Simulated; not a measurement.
## Two states of CrN

```yaml
crystal:
  lattice:
    - [4.06755, 2.03377, 2.03377]
    - [2.03377, 4.06755, 2.03377]
    - [2.03377, 2.03377, 4.06755]
  atoms:
    - { symbol: Cr, position: [0.00000, 0.00000, 0.00000] }
    - { symbol: Cr, position: [0.50000, 0.50000, 0.50000] }
    - { symbol: N, position: [0.25000, 0.25000, 0.25000] }
    - { symbol: N, position: [0.75000, 0.75000, 0.75000] }
```

The numbers come from plane-wave PAW DFT: r2SCAN, 500 eV, 7×7×7 Γ-centred k points, fermi-dirac occupations (width 0.0333 eV). Nothing was relaxed.

State A: no moments (no spin polarisation). State B: Cr1 up, Cr2 down (collinear spin).

Task: Which state is lower, and how do they differ?

Result: State B is lower by 607.8 meV an atom at zero smearing; in free energy at this smearing B lies -604.2 meV an atom from A.

```
state  free energy (meV/atom)  largest moment in a small sphere (μB)  net moment (μB/cell)  gap on mesh (eV)  pressure (GPa)  largest force (eV/Å)
    A                   604.2                                   0.00                  0.00             metal            -9.6                  0.00
    B                     0.0                                   2.30                  0.00              0.20            20.1                  0.00
```

Origin: a known structure type with other elements, at an estimated volume, so it need not be a known compound. Caveats: atoms or cell far from equilibrium; the k mesh is coarse if the cell is a metal.

Cost: of two timed runs behind this (inputs of 4 atoms), the shorter took 60 s of wall time and the longer 4.3 min, on one thread (processor not recorded). The program was a development build.
